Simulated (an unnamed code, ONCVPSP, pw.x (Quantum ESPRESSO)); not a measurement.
**B: does the ONCV potential hold in the solid?**

boron, optimised norm-conserving Vanderbilt (ONCV), made with ONCVPSP 4.0.1.1 (patched build) (PBE, scalar-relativistic). Core [He], reference 2s2 2p1. Waves: 2s: rc 1.40 bohr, ncon 3, nbas 7, qcut 3.7 1/bohr, 3 projectors, debl 2 Ha; 2p: rc 3.00 bohr, ncon 4, nbas 8, qcut 4 1/bohr, 3 projectors, debl 3.5 Ha; d scattering state at 0.1 Ha: rc 3.15 bohr, ncon 5, nbas 9, qcut 2.7 1/bohr, 2 projectors, debl 3.4 Ha. Local part: polynomial inside 0.95 bohr (lpopt 5, dvloc0 2 Ha). Core correction: Teter function, fcfact 5.75, rcfact 1.

Atomic tests: cutoffs needed: 19 Ha and 69 Ha (the cutoffs (Ha) at which the residual kinetic energy of the hardest occupied pseudo-wave falls to 1 and 0.1 mHa per electron); ghost test: no bound ghost flagged; GHOST(+) flagged for p at 195.6 eV; largest excitation error: +340 meV (all-electron minus pseudo) for 2s1 2p0, out of 4 test configurations.

Crystal test: sc B in pw.x 7.5, no spin, 17³ k-points, Fermi–Dirac smearing 0.01 Ry, cutoffs 160/640 Ry. The reference is all-electron LAPW (unnamed code) with the same functional, mesh and smearing; V0 and B0 come from Birch–Murnaghan fits to the pressures at five volumes. Errors are pseudo minus all-electron; Δ is the rms difference of the E(V) curves that follow from these fits, minima aligned, over ±6 % about the mean V0. Mesh and smearing are coarse, so the numbers serve the comparison and aren't converged zero-temperature values; the lattice is a test structure that the element need not adopt.

```
V (Å³/atom)  P all-electron (GPa)  P pseudo (GPa)
      6.385                 12.58           97.67
      6.553                  5.67           96.12
      6.721                 -0.49           95.13
      6.889                 -5.97           94.47
      7.057                -10.85           94.00
```

All-electron: a0 = 1.886 Å (V0 = 6.71 Å³/atom), B0 = 233.9 GPa.

Pseudopotential: mean pressure error (GPa): +95.29. The pressure does not cross zero within the volumes sampled, so no fit is given. The largest radius (3.15 bohr) exceeds half the bond length (1.78 bohr), so the spheres overlap, which is one possible source of error among others. This is a poor potential for the solid.

Problem. At the middle volume, how do free energy and pressure move when the wave cutoff is lowered (ecutrho kept at four times it)?

Solution.

```
cutoff (Ry)  shift of F (meV/atom)  shift of P (GPa)
         72                  +42.7             -4.15
         96                  +15.6             -0.11
        128                   +5.0             -0.65
```

The run at the middle volume (165 k-points, 8 iterations) took about 42 s on one core of a shared host (Neoverse-N1, 64 threads, 124 GiB, load 55).
